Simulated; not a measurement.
**TePbS4: competing structures**

These are results of an electronic-structure code, DFT PBE, scalar-relativistic, plane waves, PAW, not measurements. All cells share a 420 eV cutoff and Γ-centred k meshes spaced at most about 0.3 Å⁻¹ (about 0.25 or finer for metals, 2π included). No spin polarisation.

The zero of energy is the elements' standard structures at the same level; no fitted shifts are applied.

All energies are static (0 K, no zero-point motion). Larger cells and other orderings weren't all tried, so the list isn't exhaustive. For metals, differences of a few meV/atom aren't resolved. No dispersion correction is applied, so the spacing and binding between layers, chains or molecules are poorly described (P-3m1, C2/m, P-6m2), and this can change margins and order among such cells. These runs have no spin–orbit coupling, which can matter for Pb and Te. Kohn–Sham gaps at this level usually fall short of measured ones. The missing spin–orbit coupling can work the other way here. The zero gap of C2/m may come from the functional, which often closes small gaps. The reference forms of S and Te are held partly by dispersion forces, which this level lacks.

Invented guesses were relaxed alike, and ends that match in structure were merged. ΔE counts from the first row. Coordination counts S atoms around Pb and Te (those within 1.25 times the shortest such distance or 1.15 times the sum of covalent radii; a plus sign parts nearer from farther groups; the shortest distance is added where it is long for a bond).

```csv
#,reached from,type and space group,atoms,Å³/atom,coordination,ΔE (meV/atom),gap on mesh (eV)
1,random cell,Amm2 (No. 38),6,26.3,"Te 4, Pb 4+4",0,0.00
2,TaTiTe4 type (P-3m1),P-3m1 (No. 164),6,28.6,"Te 6, Pb 6",2,0.20
3,CaPbI4 type (C2/m),C2/m (No. 12),6,27.9,"Te 6, Pb 6",11,0.00
4,random cell,Imm2 (No. 44),6,34.0,"Te 4, Pb 4 from 3.0 Å",26,0.70
5,random cell,P-6m2 (No. 187),6,38.2,"Te 2 from 3.9 Å, Pb 12 from 4.9 Å",58,0.04
```

The first two are tied within the noise. The first: Space group Amm2 (No. 38), orthorhombic, a = 7.730 Å, b = 8.547 Å, c = 4.776 Å. Te is surrounded by 4 S at 2.69 Å; around Pb lie 4 S at 2.91 Å and 4 S at 3.33 Å; S is surrounded by 2 S at 2.45 Å, 1 Te at 2.69 Å, 1 Pb at 2.91 Å and 1 Pb at 3.33 Å. Its energy over the elements is +0.06 eV/atom. A positive value: parting into the elements would lower its energy. An observed structure of this formula, if there is one, may be missing.

```
Te Pb S
1.0
     7.73006    0.00000    0.00000
     0.00000    4.27364    2.38813
     0.00000   -4.27364    2.38813
Te Pb S
1 1 4
Direct
  0.50000 0.17306 0.17306
  0.00000 0.40952 0.40952
  0.75085 0.95429 0.39023
  0.24915 0.39023 0.95429
  0.75085 0.39023 0.95429
  0.24915 0.95429 0.39023
```

The second: Space group P-3m1 (No. 164), trigonal, a = 3.847 Å, c = 13.367 Å. Around Te lie 6 S at 2.70 Å; around Pb lie 6 S at 2.71 Å; S on its first site has 3 Pb at 2.71 Å; S on its second site has 3 Te at 2.70 Å. Counting S atoms around Pb and Te, the first has Te 4, Pb 4+4 and the second has Te 6, Pb 6. Cells relaxed within their symmetry can be saddle points.

```cif
data_structure
_symmetry_space_group_name_H-M 'P 1'
_symmetry_Int_Tables_number 1
_cell_length_a 3.8472
_cell_length_b 3.8472
_cell_length_c 13.3667
_cell_angle_alpha 90.000
_cell_angle_beta 90.000
_cell_angle_gamma 120.000
_cell_volume 171.34
loop_
_atom_site_label
_atom_site_type_symbol
_atom_site_fract_x
_atom_site_fract_y
_atom_site_fract_z
_atom_site_occupancy
Te1 Te 0.00000 0.00000 0.50000 1
Pb1 Pb 0.00000 0.00000 0.00000 1
S1 S 0.66667 0.33333 0.88401 1
S2 S 0.66667 0.33333 0.38492 1
S3 S 0.33333 0.66667 0.61508 1
S4 S 0.33333 0.66667 0.11599 1
```
